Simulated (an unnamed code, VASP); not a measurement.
Two plane-wave programs on Ge

Contents of INCAR:

```
PREC = Accurate
ENCUT = 600
EDIFF = 1E-6
ISMEAR = 0
SIGMA = 0.1
LREAL = False
LASPH = True
NELM = 80
ALGO = Normal
ISIF = 3
LWAVE = False
LCHARG = False
GGA = PE
IBRION = 2
NSW = 90
EDIFFG = -0.04
```

Contents of KPOINTS:

```
regular mesh
0
Gamma
  8 8 6
```

The input POSCAR:

```
Ge
1.0
    2.0411612900     -1.5034620600      0.0000000000
    2.0411612900      1.5034620600      0.0000000000
   -0.9907068300      0.0000000000      3.2856318300
Ge
1
Direct
    0.5000000000      0.5000000000      0.5000000000
```

Input for the unnamed code:

```yaml
crystal:
  lattice:
    - [2.04116129, -1.50346206, 0.0]
    - [2.04116129, 1.50346206, 0.0]
    - [-0.99070683, 0.0, 3.28563183]
  atoms:
    - { symbol: Ge, position: [0.5, 0.5, 0.5] }
basis:
  ecutwfc: 420
kpoints:
  mp_grid: { grid: [8, 8, 6] }
hamiltonian:
  xc: pbe
scf:
  occupations: { method: gaussian, width: 0.1 }
  lower_state_search: "off"
output:
  forces: true
  stress: true
  eigenvalues: true
relax:
  adjacent_minimum: "off"
  f_tol: 0.04
  max_steps: 70
  cell: { stress_tol: 0.4 }
```

Alike in both runs: task relaxation of cell and atoms; functional PBE; k mesh 8 × 8 × 6; occupations gaussian, width 0.1 eV; no spin polarisation.

|  | VASP | unnamed code |
| --- | --- | --- |
| version | VASP 6.6.1 | unnamed code |
| potentials or method | VASP PAW PBE potentials, release 64 (Ge_d) | scalar-relativistic, plane waves, PAW |
| plane-wave cutoff (eV) | 600 | 420 |
| valence electrons in the cell | 14 | 14 |

|  | VASP | unnamed code | unnamed code less VASP |
| --- | --- | --- | --- |
| gap on the k mesh at the Fermi level, each at its own relaxed structure (eV) | none | none | - |
| relaxed volume (Å³/atom) | 19.90 | 20.08 | +0.181 |
| relaxed cell length with the largest relative difference (Å) | 2.858 | 2.707 | -0.1512 |
| energy change over the relaxation (meV/atom) | -313 | -382 | -69.0 |

A gap of «none» marks a metal or a gap that the smearing closes. One of these differences is far larger than is usual between the two programs; its cause wasn't traced.

Run times:

- unnamed code: 27 s of wall time on 1 thread of an Intel Xeon Platinum 8375C (Ice Lake), started by `dft run input.yaml --threads 1 --pin off --max-ram 2560MiB --backend cpu --events-out ev --progress --plain --runs-dir out`.

Each time is that of a single run on a shared host, so it is rough. The unnamed code's time covers its whole relaxation, of 16 steps. The unnamed code was a development build.
